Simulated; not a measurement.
**MgBr2 (fluorite): gap against strain (epitaxial in the xy plane)**

MgBr2 in the fluorite structure, relaxed with r2SCAN in a PAW code, then strained (epitaxial in the xy plane; changes of length per length, axes as in the cell below) with the atoms relaxed again within the symmetry that is left. The symmetry is Fm-3m (No. 225, cubic); conventional cell a = 6.803 Å, 26.23 Å³ an atom. Mg is surrounded by 8 Br at 2.95 Å; Br is surrounded by 4 Mg at 2.95 Å. The cell comes from a prototype generator: it can be a known phase or a hypothetical one. Spin polarisation is off.

```
Mg Br
1.0
     0.00000    3.40130    3.40130
     3.40130    0.00000    3.40130
     3.40130    3.40130    0.00000
Mg Br
1 2
Direct
  0.00000 0.00000 0.00000
  0.25000 0.25000 0.25000
  0.75000 0.75000 0.75000
```

Gaps are the least over each mesh (PBE 6×6×6, r2SCAN 6×6×6, HSE06 4×4×4 when unstrained) and the special points, which keep their unstrained names; stress is the change from the unstrained cell, compression positive.

```
strain (%)  free normal strain (%)  gap, PBE (eV)  gap, r2SCAN (eV)  gap, HSE06 (eV)  edges, HSE06  in-plane stress, r2SCAN (GPa)  energy rise, r2SCAN (meV/atom)
      -4.0                   +0.30          1.841             2.663            2.918         X → Γ                          +6.16                            36.6
     -3.57                   +0.22          1.844             2.666            2.920         X → Γ                          +5.38                            28.8
     -2.45                   +0.13          1.833             2.655            2.906         X → Γ                          +3.47                            13.1
       0.0                    0.00          1.778             2.594            2.839         X → Γ                           0.00                             0.0
     +3.63                   -0.08          1.360             2.150            2.394         X → Γ                          -3.73                            24.2
     +4.86                   -0.08          1.225             2.005            2.249         X → Γ                          -4.68                            41.9
```

Problem. Estimate the row for a strain of -2.31 %.

Solution.
```
strain (%)  free normal strain (%)  gap, PBE (eV)  gap, r2SCAN (eV)  gap, HSE06 (eV)  edges, HSE06  in-plane stress, r2SCAN (GPa)  energy rise, r2SCAN (meV/atom)
     -2.31                   +0.12          1.831             2.653            2.903         X → Γ                          +3.25                            11.6
```

Between zero and the nearest strains the slope of the HSE06 gap against strain is -0.028 eV per percent for negative and -0.122 for positive strain.

Spin-orbit coupling is left out.

The meshes of the hybrids are coarse, so their gaps aren't converged to the digits shown.

Wall times with 3 atoms in the input: PBE single point (7 runs), 0.71 to 1.9 s each; r2SCAN single point (7 runs), 1.8 to 5 s each; HSE06 single point (7 runs), 11 to 36 s each. They ran on 2 to 4 threads of Arm Neoverse V2 (where recorded). This isn't a like-for-like benchmark. Some hosts were shared with other jobs. The program was a development build.
